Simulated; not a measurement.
All numbers below come from DFT PBE, scalar-relativistic, plane waves, PAW. All cells share a 420 eV cutoff and Γ-centred k meshes spaced at most about 0.3 Å⁻¹ (about 0.25 or finer for metals, 2π included). No spin polarisation in the final relaxations.

Each of these unrelaxed guesses is relaxed in cell and atoms within its symmetry. A guess keeps its type if space group and coordination stay and the shape of the cell changes little (axis ratios within about 15 %, angles within 6°); the volume may change.

1. CaSi2

```
Ca Si
1.0
     4.28902    0.00000    0.00000
    -2.14451    3.71440    0.00000
     0.00000    0.00000   10.91716
Ca Si
2 4
Direct
  0.00000 0.00000 0.50000
  0.00000 0.00000 0.00000
  0.66667 0.33333 0.37980
  0.33333 0.66667 0.62020
  0.33333 0.66667 0.87980
  0.66667 0.33333 0.12020
```

2. HfC

```
Hf C
1.0
     0.00000    2.70893    2.70893
     2.70893    0.00000    2.70893
     2.70893    2.70893    0.00000
Hf C
1 1
Direct
  0.75000 0.75000 0.75000
  0.00000 0.00000 0.00000
```

Q: Which guesses survive the relaxation?

A: Guess 2 keeps its type.

| guess | kept | start group | end group | V start (Å³/atom) | V end | b/a and c/a, end over start | nearest neighbours start | nearest neighbours end |
| --- | --- | --- | --- | --- | --- | --- | --- | --- |
| 1 | no | P6_3/mmc | P6_3/mmc | 29.0 | 25.8 | 1.00, 0.57 | Ca 6, Si 4 | Ca 6, Si 1 |
| 2 | yes | F-43m | F-43m | 19.9 | 16.0 | 1.00, 1.00 | C 4, Hf 4 | C 4, Hf 4 |

Neighbours count within 15 % of an atom's shortest distance; end groups are read at 0.02 Å (0.05 Å in metals).

These runs have no spin–orbit coupling, which can matter for Hf. Cells relaxed within their symmetry can be saddle points.

Timing: of two of the runs behind this (PBE cell relaxation; inputs of 2 to 6 atoms), the shorter took 14 s of wall time and the longer 62 s, on one thread of Arm Neoverse V1. Launch command of the longer: `dft run input.yaml --threads 1 --pin off --max-ram 2560MiB --backend cpu --events-out ev --progress --plain --runs-dir out`. The hosts were shared with other jobs. The program was a development build.
